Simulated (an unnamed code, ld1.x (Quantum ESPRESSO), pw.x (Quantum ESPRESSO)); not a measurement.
**phosphorus (P): does the TM potential hold in the solid?**

| Property | Result |
| --- | --- |
| Element | P (Z = 15) |
| Generator | ld1.x (Quantum ESPRESSO) 7.5 |
| Type | norm-conserving Troullier–Martins (Kleinman–Bylander form) |
| Functional | PBE |
| Relativity | scalar-relativistic |
| Frozen core | [Ne] |
| Valence charge | 5 |
| Reference configuration | 3s2 3p3 |
| Partial waves | 3p (bound): rc 1.70 bohr; 3d channel at 0.05 Ry: rc 1.80 bohr; 3s (bound): rc 1.70 bohr |
| Local potential | the s channel |
| Core correction | none |

Atomic tests: cutoffs needed: 21 Ry and 45 Ry (the cutoffs (Ry, on a coarse ladder) from which the occupation-weighted sum of valence levels, in a spherical-Bessel basis at the reference potential, stays within 10 and 1 mRy of its value at 400 Ry); ghost test: no extra level below or beside the all-electron valence levels (p, d, s, f tested) (spherical-Bessel basis up to 400 Ry, 20 bohr box); largest excitation error: +218 meV (all-electron minus pseudo) for 3s1 3p0, out of 7 test configurations.

Crystal test: diamond P in pw.x 7.5, no spin, 8³ k-points, Fermi–Dirac smearing 0.01 Ry, cutoffs 55/220 Ry. The reference is all-electron LAPW (unnamed code) with the same functional, mesh and smearing; V0 and B0 come from Birch–Murnaghan fits to the pressures at five volumes. Errors are pseudo minus all-electron; Δ is the rms difference of the E(V) curves that follow from these fits, minima aligned, over ±6 % about the mean V0. Mesh and smearing are coarse, so the numbers serve the comparison and aren't converged zero-temperature values; the lattice is a test structure that the element need not adopt.

```csv
V (Å³/atom),P all-electron (GPa),P pseudo (GPa)
19.902,1.99,1.89
20.425,0.85,0.73
20.949,-0.21,-0.34
21.473,-1.21,-1.35
21.996,-2.14,-2.28
```

All-electron: a0 = 5.504 Å (V0 = 20.84 Å³/atom), B0 = 41.6 GPa.

Pseudopotential: mean pressure error (GPa): -0.12; a0 (Å): 5.498; a0 error (%): -0.10; B0 error (%): +1.4; Δ (meV/atom): 0.6.

Task: At the middle volume, how do free energy and pressure move when the wave cutoff is lowered (ecutrho kept at four times it)?

Result:

| cutoff (Ry) | shift of F (meV/atom) | shift of P (GPa) |
| --- | --- | --- |
| 25 | +129.6 | -0.53 |
| 33 | +61.9 | -1.33 |
| 44 | +7.3 | -0.44 |

The run at the middle volume (29 k-points, 6 iterations) took about 8.5 s on one core of a shared host (Neoverse-V1, 32 threads, 247 GiB, load 26).
